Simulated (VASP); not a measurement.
WS2, 12 atoms in the cell. The cell holds a slab with vacuum, 12 atoms: a = 6.360 Å, b = 6.360 Å, c = 14.150 Å, α = 90.00°, β = 90.00°, γ = 120.00°. The cell was built by a generator and needn't be a form met in nature.

```yaml
Program: VASP 6.6.1
Task: single point
Functional: PBE
Potentials_or_basis: VASP PAW PBE potentials, release 64 (W_sv, S)
Cutoff: 520 eV
k_mesh: 2 × 2 × 1
Occupations: fermi-dirac, width 0.05 eV
Spin: no spin polarisation
Dipole_correction: no
Further_INCAR_settings: ALGO = Fast; EDIFF = 1e-06; NBANDS = 64
```

Potentials or basis: VASP PAW PBE potentials, release 64 (W_sv, S).

The run is started by

```sh
$ cat potpaw_PBE.64/W_sv/POTCAR potpaw_PBE.64/S/POTCAR > POTCAR
$ mpirun -np 1 vasp_std > vasp.out
```

Hardware: 1 thread of Intel(R) Xeon(R) Platinum 8175M CPU @ 2.50GHz (Skylake/Cascade Lake) (shared host).

Q: Estimate the wall time of this run.

A: Wall time 5.1 min on 1 thread of Intel(R) Xeon(R) Platinum 8175M CPU @ 2.50GHz (Skylake/Cascade Lake) (shared host), peak memory 0.57 GiB. Counts: scf iterations 24, k points 4.
